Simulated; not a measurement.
# NiTe2: the cell at several levels of theory

How does the equilibrium cell of a free-standing 2H monolayer of NiTe2 depend on the functional? It is relaxed with PBE and r2SCAN. This is a trial cell built on a prototype, not taken from a measured structure, and it needn't be the compound's ground state.

Program: an electronic-structure code. PAW datasets, plane waves, zero pressure. Spin-unpolarised throughout. Whether this structure exists isn't addressed.

### Step 1. The structure to begin with

In-plane lattice: a = 3.537 Å, b = 3.537 Å, γ = 120.0°; thickness between the outer nuclei 3.45 Å. Near Ni stand 6 Te at 2.67 Å; near Te stand 3 Ni at 2.67 Å.

Structure file:

```
CELL_PARAMETERS angstrom
3.53708 0.00000 0.00000
-1.76854 3.06320 0.00000
0.00000 0.00000 18.00000
ATOMIC_POSITIONS crystal
Ni 0.33333 0.66667 0.50000
Te 0.66667 0.33333 0.59593
Te 0.66667 0.33333 0.40407
```
Two periodic directions, a and b.

### Step 2. PBE: cell and atoms

Input file input.yaml:

```yaml
crystal:
  lattice:
    - [3.53708081, 0.0, 0.0]
    - [-1.768540405, 3.0632018367, 0.0]
    - [0.0, 0.0, 18.0]
  atoms:
    - { symbol: Ni, position: [0.3333333333, 0.6666666667, 0.5] }
    - { symbol: Te, position: [0.6666666667, 0.3333333333, 0.5959313256] }
    - { symbol: Te, position: [0.6666666667, 0.3333333333, 0.4040686744] }
  periodic: [true, true, false]
kpoints:
  mp_grid: { grid: [12, 12, 1] }
hamiltonian:
  xc: pbe
scf:
  occupations: { method: fermi_dirac, width: 0.02 }
relax:
  f_tol: 0.005
  cell: {}
output:
  write_density: true
  write_potential: true
  elf: true
  volumetric_format: npy
```

Log:

```text
Warning: crystal.periodic: the lattice vector that does not repeat stood 0.000° off the slab's normal, 18.000 Å along it as the deck builds it. The run solves the slab on a vector along the normal, 30.707 Å long, with every atom where it was (on the deck's vector they left 14.55 Å outside them, and the widest stretch free of ions among them is 1.73 Å). A fractional position that the run reports is one of the run's cell, which starts as this one, and not of the deck's: it goes into a deck with that cell's vectors. The slab on that cell runs as it stands in a deck that lists each atom with its symbol and moment, types crystal.periodic and leaves out crystal.checkpoint, crystal.saddle_side, crystal.structure_sha256, crystal.space_group, crystal.setting, crystal.reduce_to_primitive, crystal.supercell, crystal.defects and each atom's wyckoff. Where those keys changed the vectors of the plane, lay the indices of each lattice_plane and lattice_line anew on these rows. Along the normal they count this vector already. An outside_sphere can name other atoms there (type this run's as sites). In the order of the run's atom list the slab is: crystal.lattice: [[3.53708081, 0.0, 0.0], [-1.768540405, 3.0632018367, 0.0], [0.0, -0.0, 30.707055443199998]]; position: [0.3333333332999999, 0.6666666666999999, 0.2930922509534539]; position: [0.6666666666999999, 0.3333333332999999, 0.3493257072675593]; position: [0.6666666666999999, 0.3333333332999999, 0.23685879463934853];
crystal.periodic: the lattice vector that does not repeat stood 0.000° off the slab's normal, 18.000 Å along it as the deck builds it. The run solves the slab on a vector along the normal, 30.707 Å long, with every atom where it was (on the deck's vector they left 14.55 Å outside them, and the widest stretch free of ions among them is 1.73 Å). A fractional position that the run reports is one of the run's cell, which starts as this one, and not of the deck's: it goes into a deck with that cell's vectors. The slab on that cell runs as it stands in a deck that lists each atom with its symbol and moment, types crystal.periodic and leaves out crystal.checkpoint, crystal.saddle_side, crystal.structure_sha256, crystal.space_group, crystal.setting, crystal.reduce_to_primitive, crystal.supercell, crystal.defects and each atom's wyckoff. Where those keys changed the vectors of the plane, lay the indices of each lattice_plane and lattice_line anew on these rows. Along the normal they count this vector already. An outside_sphere can name other atoms there (type this run's as sites). In the order of the run's atom list the slab is: crystal.lattice: [[3.53708081, 0.0, 0.0], [-1.768540405, 3.0632018367, 0.0], [0.0, -0.0, 30.707055443199998]]; position: [0.3333333332999999, 0.6666666666999999, 0.2930922509534539]; position: [0.6666666666999999, 0.3333333332999999, 0.3493257072675593]; position: [0.6666666666999999, 0.3333333332999999, 0.23685879463934853];
Engine: dft, x86_64-unknown-linux-gnu
Pseudopotentials: kind: paw
Pseudopotential: Ni, paw, valence charge 18, recommended cutoff 420 eV (normal), Ni.paw
Pseudopotential: Te, paw, valence charge 16, recommended cutoff 420 eV (normal), Te.paw
Functional definition: PBE
  parameter kappa = 0.804
  parameter beta = 0.06672455060314922
  exchange = pbe_x(kappa = kappa, mu = beta*pi^2/3)
  correlation = pbe_c(beta = beta)
Crystal: 3 atoms, lattice volume = 332.705 Å³
Basis set: ecut = 420 eV, 6421 PW (Γ), exchange–correlation on 48×48×432 points (8 copies of the dense FFT grid, shifted against one another)
Bands: 30, of which v1, the nominal top of the filled ones, is band 25 counted from 1 (24 counted from 0)
Symmetry: 12 space group operations
Space group: P-6m2 (ITA 187), of the structure as read, at distance tolerance 6.9e-5 Å
k-points: 19 of 144 (time reversal used)
Non-local potential: Ni, projectors of the file, l = 0: 3, l = 1: 2, l = 2: 3, l = 3: 1
Non-local potential: Te, projectors of the file, l = 0: 2, l = 1: 2, l = 2: 2, l = 3: 2
PAW form: soft (Blöchl's): semilocal exchange-correlation on the pseudo side does not see the compensation charge
PAW one-centre angular grid: Ni, 590 points (default); XC on 64 Gauss nodes
PAW one-centre angular grid: Te, 590 points (default); XC on 64 Gauss nodes
Initial density: superposition of atomic densities (neutral atoms: chi_scale 0, normalization atom), corrected by the library's trained network
Initial wavefunctions: pseudopotential atomic-orbital guess
Functional: x = pbe(κ = 0.804, μ = 0.2195149727645171), c = pbe(β = 0.06672455060314922)
SCF iter   1: F=—  HF=-19799.587619 eV  |F-HF|=—  |Δ(HF+E_count)|=         —  Δρ=1.81e-3  dr2=1.53e-2  ethr=1.77e-3  ⟨swp⟩=16.1  Hψ=3976  notcnv=0
preconditioner: auto → LDOS  [metal: Δε(μ)=0.015 eV  Ē_g=7.193 eV  σ=0.020 eV  W_gap=0.18  n_scr=18 (ndim 8)  ℏωp=9.5 eV  f_vac=0.753  D(μ)=8.56/eV (n_scr^D=62)  β→1.0]
SCF iter   2: F=—  HF=-19799.579618 eV  |F-HF|=—  |Δ(HF+E_count)|=   8.00e-3  Δρ=1.63e-3  dr2=5.75e-3  ethr=3.07e-5  ⟨swp⟩=5.0  Hψ=1877  notcnv=0
SCF iter   3: F=—  HF=-19799.579443 eV  |F-HF|=—  |Δ(HF+E_count)|=   1.75e-4  Δρ=3.70e-4  dr2=6.01e-4  ethr=1.15e-5  ⟨swp⟩=3.5  Hψ=1144  notcnv=0
SCF iter   4: F=—  HF=-19799.580213 eV  |F-HF|=—  |Δ(HF+E_count)|=   7.70e-4  Δρ=5.74e-4  dr2=8.57e-4  ethr=1.20e-6  ⟨swp⟩=3.4  Hψ=1811  notcnv=0
SCF iter   5: F=—  HF=-19799.580185 eV  |F-HF|=—  |Δ(HF+E_count)|=   2.79e-5  Δρ=4.24e-4  dr2=4.46e-4  ethr=1.20e-6  ⟨swp⟩=2.1  Hψ=665  notcnv=0
SCF iter   6: F=—  HF=-19799.580290 eV  |F-HF|=—  |Δ(HF+E_count)|=   1.05e-4  Δρ=1.57e-4  dr2=7.76e-5  ethr=8.92e-7  ⟨swp⟩=2.3  Hψ=743  notcnv=0
SCF iter   7: F=—  HF=-19799.580255 eV  |F-HF|=—  |Δ(HF+E_count)|=   3.52e-5  Δρ=6.99e-5  dr2=1.36e-5  ethr=1.55e-7  ⟨swp⟩=2.1  Hψ=813  notcnv=0
SCF iter   8: F=—  HF=-19799.580257 eV  |F-HF|=—  |Δ(HF+E_count)|=   2.10e-6  Δρ=1.72e-5  dr2=1.87e-6  ethr=2.73e-8  ⟨swp⟩=2.1  Hψ=981  notcnv=0
SCF iter   9: F=-19799.580264 eV  HF=-19799.580264 eV  |F-HF|=1.73e-7  |Δ(HF+E_count)|=   6.73e-6  Δρ=5.13e-6  dr2=7.21e-8  ethr=2.00e-10  ⟨swp⟩=12.5  Hψ=5473  notcnv=0
SCF 1 converged in 9 iterations: F = -19799.580264 eV  dr2 = 7.21e-8
relax step   1: F+E_penalty+E_count = -19799.58026431 eV  Δ(F+E_penalty+E_count) = +0.000e0 eV  max|allowed force component| = 8.574e-1 eV/Å  Δτ_max = 0.0000 Å  P = -1.390 N/m  Ω = 332.705 Å³  fix = [c, alpha, beta]  reactions: c +0.000 N/m  (9 SCF iters, dr2 threshold 1.00e-7 eV, accepted)
Crystal: 3 atoms, lattice volume = 335.204 Å³
Basis set: ecut = 420 eV, 6481 PW (Γ), exchange–correlation on 48×48×432 points (8 copies of the dense FFT grid, shifted against one another)
Initial density: handed on by an earlier stage of this run
Initial wavefunctions: those handed on with the density
iter 1 solved again at ethr=1.37e-4 eV; its pass at ethr=3.10e-3 eV (dr2=6.84e-2 eV) is discarded
SCF iter   1: F=—  HF=-19799.728341 eV  |F-HF|=—  |Δ(HF+E_count)|=         —  Δρ=4.18e-3  dr2=6.88e-2  ethr=1.37e-4  ⟨swp⟩=2.3  Hψ=4215  notcnv=0
preconditioner: auto → LDOS  [metal: Δε(μ)=0.025 eV  Ē_g=7.765 eV  σ=0.020 eV  W_gap=0.30  n_scr=18 (ndim 8)  ℏωp=9.5 eV  f_vac=0.765  D(μ)=8.63/eV (n_scr^D=62)  β→1.0]
SCF iter   2: F=—  HF=-19799.720346 eV  |F-HF|=—  |Δ(HF+E_count)|=   8.00e-3  Δρ=4.10e-3  dr2=3.84e-2  ethr=1.37e-4  ⟨swp⟩=5.2  Hψ=1450  notcnv=0
SCF iter   3: F=—  HF=-19799.716573 eV  |F-HF|=—  |Δ(HF+E_count)|=   3.77e-3  Δρ=6.84e-4  dr2=2.59e-3  ethr=7.68e-5  ⟨swp⟩=3.2  Hψ=1036  notcnv=0
SCF iter   4: F=—  HF=-19799.718763 eV  |F-HF|=—  |Δ(HF+E_count)|=   2.19e-3  Δρ=1.67e-3  dr2=6.97e-3  ethr=5.17e-6  ⟨swp⟩=3.7  Hψ=1428  notcnv=0
SCF iter   5: F=—  HF=-19799.718552 eV  |F-HF|=—  |Δ(HF+E_count)|=   2.11e-4  Δρ=1.30e-3  dr2=4.73e-3  ethr=5.17e-6  ⟨swp⟩=2.8  Hψ=891  notcnv=0
SCF iter   6: F=—  HF=-19799.718369 eV  |F-HF|=—  |Δ(HF+E_count)|=   1.83e-4  Δρ=5.40e-4  dr2=7.85e-4  ethr=5.17e-6  ⟨swp⟩=2.6  Hψ=850  notcnv=0
SCF iter   7: F=—  HF=-19799.718189 eV  |F-HF|=—  |Δ(HF+E_count)|=   1.80e-4  Δρ=1.67e-4  dr2=7.65e-5  ethr=1.57e-6  ⟨swp⟩=2.1  Hψ=776  notcnv=0
SCF iter   8: F=—  HF=-19799.718765 eV  |F-HF|=—  |Δ(HF+E_count)|=   5.76e-4  Δρ=7.73e-5  dr2=1.46e-5  ethr=1.53e-7  ⟨swp⟩=2.9  Hψ=1144  notcnv=0
SCF iter   9: F=—  HF=-19799.718771 eV  |F-HF|=—  |Δ(HF+E_count)|=   5.46e-6  Δρ=1.19e-5  dr2=5.04e-7  ethr=2.92e-8  ⟨swp⟩=2.5  Hψ=868  notcnv=0
SCF iter  10: F=-19799.718775 eV  HF=-19799.718775 eV  |F-HF|=3.38e-7  |Δ(HF+E_count)|=   4.24e-6  Δρ=7.05e-6  dr2=1.54e-7  ethr=6.00e-10  ⟨swp⟩=14.6  Hψ=5705  notcnv=0
SCF 2 converged in 10 iterations: F = -19799.718775 eV  dr2 = 1.54e-7
relax step   2: F+E_penalty+E_count = -19799.71877512 eV  Δ(F+E_penalty+E_count) = -1.385e-1 eV  max|allowed force component| = 3.335e-1 eV/Å  Δτ_max = 0.1966 Å  P = +3.039 N/m  Ω = 335.204 Å³  energy of the carried Pulay correction = -1.099e-4 eV  fix = [c, alpha, beta]  reactions: c +0.000 N/m  (10 SCF iters, dr2 threshold 3.00e-7 eV, accepted)
Crystal: 3 atoms, lattice volume = 349.186 Å³
Basis set: ecut = 420 eV, 6739 PW (Γ), exchange–correlation on 48×48×432 points (8 copies of the dense FFT grid, shifted against one another)
iter 1 solved again at ethr=5.45e-5 eV; its pass at ethr=3.10e-3 eV (dr2=2.72e-2 eV) is discarded
SCF iter   1: F=—  HF=-19799.781580 eV  |F-HF|=—  |Δ(HF+E_count)|=         —  Δρ=3.11e-3  dr2=2.56e-2  ethr=5.45e-5  ⟨swp⟩=3.1  Hψ=4264  notcnv=0
preconditioner: auto → LDOS  [metal: Δε(μ)=0.031 eV  Ē_g=7.507 eV  σ=0.020 eV  W_gap=0.37  n_scr=18 (ndim 8)  ℏωp=9.3 eV  f_vac=0.765  D(μ)=4.67/eV (n_scr^D=14)  β→1.0]
SCF iter   2: F=—  HF=-19799.776985 eV  |F-HF|=—  |Δ(HF+E_count)|=   4.59e-3  Δρ=1.35e-3  dr2=2.60e-3  ethr=5.11e-5  ⟨swp⟩=3.4  Hψ=1497  notcnv=0
SCF iter   3: F=—  HF=-19799.778082 eV  |F-HF|=—  |Δ(HF+E_count)|=   1.10e-3  Δρ=8.22e-4  dr2=2.12e-3  ethr=5.20e-6  ⟨swp⟩=3.3  Hψ=1198  notcnv=0
SCF iter   4: F=—  HF=-19799.777994 eV  |F-HF|=—  |Δ(HF+E_count)|=   8.82e-5  Δρ=9.41e-5  dr2=2.85e-5  ethr=4.24e-6  ⟨swp⟩=2.7  Hψ=837  notcnv=0
SCF iter   5: F=—  HF=-19799.778664 eV  |F-HF|=—  |Δ(HF+E_count)|=   6.70e-4  Δρ=1.21e-4  dr2=5.13e-5  ethr=5.70e-8  ⟨swp⟩=3.2  Hψ=1296  notcnv=0
SCF iter   6: F=—  HF=-19799.778686 eV  |F-HF|=—  |Δ(HF+E_count)|=   2.23e-5  Δρ=1.18e-5  dr2=1.11e-6  ethr=5.70e-8  ⟨swp⟩=2.6  Hψ=970  notcnv=0
SCF iter   7: F=—  HF=-19799.778688 eV  |F-HF|=—  |Δ(HF+E_count)|=   1.69e-6  Δρ=2.81e-5  dr2=1.79e-6  ethr=6.00e-10  ⟨swp⟩=15.9  Hψ=6557  notcnv=0
SCF iter   8: F=-19799.778688 eV  HF=-19799.778688 eV  |F-HF|=9.96e-8  |Δ(HF+E_count)|=   1.85e-7  Δρ=2.45e-6  dr2=7.46e-8  ethr=6.00e-10  ⟨swp⟩=11.4  Hψ=5193  notcnv=0
SCF 3 converged in 8 iterations: F = -19799.778688 eV  dr2 = 7.46e-8
relax step   3: F+E_penalty+E_count = -19799.77868774 eV  Δ(F+E_penalty+E_count) = -5.991e-2 eV  max|allowed force component| = 2.116e-1 eV/Å  Δτ_max = 0.0037 Å  P = +1.259 N/m  Ω = 349.186 Å³  energy of the carried Pulay correction = -7.099e-4 eV  fix = [c, alpha, beta]  reactions: c +0.000 N/m  (8 SCF iters, dr2 threshold 3.00e-7 eV, accepted)
[... 12 lines left out ...]
relax step   4: F+E_penalty+E_count = -19799.79391158 eV  Δ(F+E_penalty+E_count) = -1.522e-2 eV  max|allowed force component| = 3.633e-1 eV/Å  Δτ_max = 0.1194 Å  P = -0.574 N/m  Ω = 383.256 Å³  energy of the carried Pulay correction = -2.074e-3 eV  fix = [c, alpha, beta]  reactions: c +0.000 N/m  (7 SCF iters, dr2 threshold 3.00e-7 eV, accepted)
[... 13 lines left out ...]
relax step   5: F+E_penalty+E_count = -19799.82486372 eV  Δ(F+E_penalty+E_count) = -3.095e-2 eV  max|allowed force component| = 7.222e-2 eV/Å  Δτ_max = 0.0619 Å  P = -0.111 N/m  Ω = 367.849 Å³  energy of the carried Pulay correction = -1.474e-3 eV  fix = [c, alpha, beta]  reactions: c +0.000 N/m  (8 SCF iters, dr2 threshold 3.00e-7 eV, accepted)
[... 10 lines left out ...]
relax step   6: F+E_penalty+E_count = -19799.82525408 eV  Δ(F+E_penalty+E_count) = -3.904e-4 eV  max|allowed force component| = 4.490e-3 eV/Å  Δτ_max = 0.0060 Å  P = -0.046 N/m  Ω = 368.188 Å³  energy of the carried Pulay correction = -1.487e-3 eV  fix = [c, alpha, beta]  reactions: c +0.000 N/m  (5 SCF iters, dr2 threshold 3.00e-7 eV, accepted)
Basis set: ecut = 420 eV, 7243 PW (Γ), exchange–correlation on 50×50×432 points (8 copies of the dense FFT grid, shifted against one another)
Initial wavefunctions: pseudopotential atomic-orbital guess (no wavefunctions were taken with the density)
iter 1 solved again at ethr=2.04e-7 eV; its pass at ethr=3.10e-3 eV (dr2=1.02e-4 eV) is discarded
SCF iter   1: F=—  HF=-19799.816494 eV  |F-HF|=—  |Δ(HF+E_count)|=         —  Δρ=3.89e-4  dr2=1.93e-5  ethr=2.04e-7  ⟨swp⟩=6.5  Hψ=6321  notcnv=0
preconditioner: auto → LDOS  [insulator: Δε(μ)=0.195 eV  Ē_g=7.416 eV  σ=0.020 eV  W_gap=0.60  n_scr=24 (ndim 8)  ℏωp=9.1 eV  f_vac=0.771  D(μ)=2.73/eV (n_scr^D=10)  ε∞_Penn≈2.5  β→1.0]
SCF iter   2: F=—  HF=-19799.826348 eV  |F-HF|=—  |Δ(HF+E_count)|=   9.85e-3  Δρ=2.37e-4  dr2=1.65e-4  ethr=3.86e-8  ⟨swp⟩=4.2  Hψ=2248  notcnv=0
SCF iter   3: F=—  HF=-19799.826315 eV  |F-HF|=—  |Δ(HF+E_count)|=   3.25e-5  Δρ=5.97e-5  dr2=1.53e-5  ethr=3.86e-8  ⟨swp⟩=3.0  Hψ=1266  notcnv=0
SCF iter   4: F=—  HF=-19799.826344 eV  |F-HF|=—  |Δ(HF+E_count)|=   2.86e-5  Δρ=9.48e-5  dr2=2.15e-5  ethr=3.06e-8  ⟨swp⟩=2.4  Hψ=839  notcnv=0
SCF iter   5: F=—  HF=-19799.826338 eV  |F-HF|=—  |Δ(HF+E_count)|=   6.10e-6  Δρ=6.87e-6  dr2=3.13e-7  ethr=3.06e-8  ⟨swp⟩=3.1  Hψ=889  notcnv=0
SCF iter   6: F=—  HF=-19799.826865 eV  |F-HF|=—  |Δ(HF+E_count)|=   5.28e-4  Δρ=1.79e-6  dr2=7.67e-9  ethr=6.26e-10  ⟨swp⟩=3.0  Hψ=1193  notcnv=0
SCF iter   7: F=—  HF=-19799.826866 eV  |F-HF|=—  |Δ(HF+E_count)|=   6.40e-7  Δρ=6.27e-7  dr2=1.12e-9  ethr=1.53e-11  ⟨swp⟩=3.2  Hψ=1208  notcnv=0
SCF iter   8: F=—  HF=-19799.826866 eV  |F-HF|=—  |Δ(HF+E_count)|=   2.13e-7  Δρ=1.26e-7  dr2=4.64e-11  ethr=2.24e-12  ⟨swp⟩=3.4  Hψ=1038  notcnv=0
SCF iter   9: F=—  HF=-19799.826866 eV  |F-HF|=—  |Δ(HF+E_count)|=   1.03e-8  Δρ=8.41e-8  dr2=1.72e-11  ethr=1.00e-12  ⟨swp⟩=13.6  Hψ=4883  notcnv=0
SCF iter  10: F=-19799.826866 eV  HF=-19799.826866 eV  |F-HF|=3.27e-11  |Δ(HF+E_count)|=   1.51e-9  Δρ=7.14e-9  dr2=3.32e-13  ethr=1.00e-12  ⟨swp⟩=8.0  Hψ=2901  notcnv=0
SCF 7 converged in 10 iterations: F = -19799.826866 eV  dr2 = 3.32e-13
relax step   7: F+E_penalty+E_count = -19799.82686625 eV  Δ(F+E_penalty+E_count) = -1.612e-3 eV  max|allowed force component| = 4.713e-3 eV/Å  Δτ_max = 0.0000 Å  P = -0.028 N/m  Ω = 368.188 Å³  fix = [c, alpha, beta]  reactions: c +0.000 N/m  stress off target by 2.80e-2 N/m on what of the cell is left free  SCF on the basis re-selected at this cell (its energy is not comparable with the rows above)  (10 SCF iters)
basis re-selected at this cell: Δ(F+E_penalty+E_count) = -1.612e-3 eV, ΔP = +0.018 N/m vs the last step (what re-selecting the basis moved, of the pressure what is left beyond the Pulay correction that the steps carried, after the strain that the cell walked since its last selection, with what the two solves' SCF thresholds leave and, on support functions, any second-order correction that the steps lacked; it is no measure of the basis error at this ecutwfc). The dense FFT grid was sized anew with the basis: this SCF ran on 25×25×216 points, the steps before it on 24×24×216, so part of this shift can come from that change (see relax.cell in the input reference). This SCF's stress stands 2.80e-2 N/m from its target on what of the cell is left free (relax.cell.stress_2d_tol is 5.00e-2 N/m) and its largest allowed force component is 4.71e-3 eV/Å (relax.f_tol is 5.00e-3 eV/Å): within both
SCF converged after 10 iterations
Free energy (F): -19799.826866 eV
Harris-Foulkes:  -19799.826866 eV  (|F-HF|=3.27e-11)
Internal energy: -19799.823429 eV  (E = F + TS)
E sigma→0 (E₀):  -19799.825148 eV
Entropy (-TS):   -0.003437 eV (-1.146 meV/atom)
Fermi energy:    -3.939773 eV
--- Per-component energies (eV) ---
  E_band       = -1636.600234
  E_kinetic    = 645.062113
  E_local      = -124169.389724  (includes V_loc(G=0)·N_el)
  E_nonlocal   = 19.809864
  E_hartree    = 61739.237697
  E_xc         = -332.572410
  E_vxc        = -316.533241  (∫ρ·V_xc dr)
  E_paw        = -10959.290276  (= ΣΔE_a)
  E_vpaw       = -1294.024966  (= ΣTr[D̂ρ^β])
  E_aug_tail   = 0.000155  (compensation charges beyond the density's cutoff)
  E_ewald      = 53257.319152
  E_smearing   = -0.003437  (= −TS)
  E_closure    = -0.000000  (closes the sum)
  Σ components = -19799.826866   (vs F -19799.826866, Δ=0.00e0)
--- Forces (eV/Å), atoms counted from 1 ---
  atom   1  Ni    -0.00000000     0.00000000     0.00000000
  atom   2  Te     0.00000000    -0.00000000    -0.00471302
  atom   3  Te     0.00000000    -0.00000000     0.00471302
  max |Σ_I F_I| component: 1.44e-16 eV/Å
--- 2D stress c σ (N/m, compression-positive) ---
       -0.027979       0.000000       0.000000
        0.000000      -0.027979       0.000000
        0.000000       0.000000       0.000000
  P = ½ c Tr σ = -0.0280 N/m
--- Band table (eV; the first three rows and the last of 19) ---
  k-point 0: bands = ["-107.3688", "-68.0430", "-67.6545", "-67.6545", "-41.5454", "-41.4981", "-41.4981", "-41.4742", "-41.4742", "-41.4633", "-41.4501", "-41.4501", "-41.4481", "-41.4481", "-17.7114", "-15.7224", "-9.4661", "-6.9941", "-6.9941", "-6.5270", "-6.5270", "-5.8033", "-5.0177", "-3.0923", "-3.0923", "-2.4960", "-2.4960", "-0.7335", "-0.2918", "0.0076"]
  k-point 1: bands = ["-107.3688", "-68.0430", "-67.6545", "-67.6545", "-41.5451", "-41.4984", "-41.4981", "-41.4744", "-41.4743", "-41.4629", "-41.4501", "-41.4494", "-41.4480", "-41.4474", "-17.6404", "-15.6589", "-9.3967", "-7.1459", "-6.9712", "-6.5992", "-6.5668", "-5.8262", "-4.9221", "-3.6135", "-3.2886", "-2.9681", "-2.5353", "-0.6048", "-0.1842", "0.4564"]
  k-point 2: bands = ["-107.3688", "-68.0430", "-67.6547", "-67.6545", "-41.5441", "-41.4991", "-41.4983", "-41.4749", "-41.4744", "-41.4620", "-41.4501", "-41.4478", "-41.4475", "-41.4455", "-17.4353", "-15.4757", "-9.1992", "-7.6260", "-6.9042", "-6.8077", "-6.6743", "-5.9019", "-4.8007", "-4.4314", "-3.7694", "-3.7537", "-2.6325", "-0.3299", "0.1124", "0.6295"]
  k-point 18: bands = ["-107.3688", "-68.0429", "-67.6552", "-67.6551", "-41.5396", "-41.5012", "-41.5003", "-41.4764", "-41.4758", "-41.4573", "-41.4447", "-41.4443", "-41.4420", "-41.4419", "-16.1053", "-14.2978", "-9.4612", "-8.7658", "-8.2583", "-7.9392", "-7.4299", "-6.2091", "-6.0391", "-5.9170", "-5.0335", "-4.4244", "-2.4108", "-0.1842", "-0.1437", "2.6197"]
  the weakly bound empty levels are not read free of the cell's end (no_gap_told)
--- Relaxed structure (6 steps of the walk, 6 accepted, 1 SCFs on fresh bases) ---
  F+E_penalty+E_count = -19799.82686625 eV   max|allowed force component| = 4.713e-3 eV/Å   (the final SCF, on the basis selected at the relaxed cell)
  cell:  # Å, volume = 368.1877 Å³
    - [3.720919356349466, 1.572965488133747e-33, 0.0]
    - [-1.860459678174733, 3.2224106880318786, 0.0]
    - [0.0, 0.0, 30.707055443199998]
  atoms:
    - { symbol: Ni, position: [0.3333333333333334, 0.6666666666666669, 0.29309225095345387] }
    - { symbol: Te, position: [0.6666666666666667, 0.3333333333333333, 0.3407400640853759] }
    - { symbol: Te, position: [0.6666666666666667, 0.3333333333333333, 0.24544443782153186] }
```

Run time: 7.1 s. Hardware: 1 × NVIDIA H100 80GB HBM3 with 2 threads of AMD EPYC 7R13 (Zen 3), shared host; peak host memory 1.4 GiB.

Step by step:

```csv
step,energy change (meV/atom),largest force (eV/Å),area (Å²/atom)
1,0.0,0.8574,3.612
2,-46.2,0.3335,3.639
3,-66.1,0.2116,3.791
4,-71.2,0.3633,4.160
5,-81.5,0.0722,3.993
6,-81.7,0.0045,3.997
7,-82.2,0.0047,3.997
```

The table lists every geometry solved, with passes on a fresh basis, whose energies don't compare exactly with the rows above.

|  | before | after | change |
| --- | --- | --- | --- |
| a (Å) | 3.537 | 3.721 | +5.20 % |
| area (Å²/atom) | 3.612 | 3.997 | +10.67 % |
| shortest distance (Å) | 2.674 | 2.599 | -2.81 % |
| thickness (Å) | 3.454 | 2.926 | -0.527 Å |

Density in a lattice plane of the grid's cell (edges 3.72 and 30.71 Å, at 0.333 of the third edge), which holds Te.

Values in e/Å³, 12 rows by 6 columns:
```
 0.00  0.00  0.00  0.00  0.00  0.00
 0.00  0.00  0.00  0.00  0.00  0.00
 0.00  0.00  0.00  0.00  0.00  0.00
 0.00  0.00  0.00  0.00  0.00  0.00
 0.00  0.00  0.00  0.00  0.00  0.00
 0.00  0.00  0.00  0.00  0.00  0.00
 0.00  0.00  0.00  0.01  0.01  0.01
 0.31  0.14  0.33  3.00 13.24  2.81
 0.31  0.13  0.33  3.42 14.84  3.21
 0.00  0.00  0.00  0.01  0.01  0.01
 0.00  0.00  0.00  0.00  0.00  0.00
 0.00  0.00  0.00  0.00  0.00  0.00
```
Columns run along the first of these edges and rows up along the second, over one cell in 6 and 12 even steps from the bottom left corner. Atoms in the plane (fractional): Te at (0.67, 0.34), Te at (0.67, 0.25).

ELF in the same plane.

Values, 12 rows by 6 columns:
```
0.00 0.00 0.00 0.00 0.00 0.00
0.00 0.00 0.00 0.00 0.00 0.00
0.00 0.00 0.00 0.00 0.00 0.00
0.00 0.00 0.00 0.00 0.00 0.00
0.00 0.00 0.00 0.00 0.00 0.00
0.00 0.00 0.00 0.00 0.00 0.00
0.05 0.01 0.05 0.25 0.35 0.25
0.58 0.26 0.56 0.29 0.01 0.30
0.58 0.25 0.57 0.27 0.01 0.28
0.04 0.01 0.04 0.20 0.29 0.20
0.00 0.00 0.00 0.00 0.00 0.00
0.00 0.00 0.00 0.00 0.00 0.00
```
Columns run along the first of these edges and rows up along the second, over one cell in 6 and 12 even steps from the bottom left corner. Atoms in the plane (fractional): Te at (0.67, 0.34), Te at (0.67, 0.25).

Both are smooth fields of the valence electrons: close to the nuclei they are not physical.

The highest ELF values outside the cores: 0.80 beside Te, off the lines to its neighbours, 1.5 Å from Te.

[end of part 1 of 2]
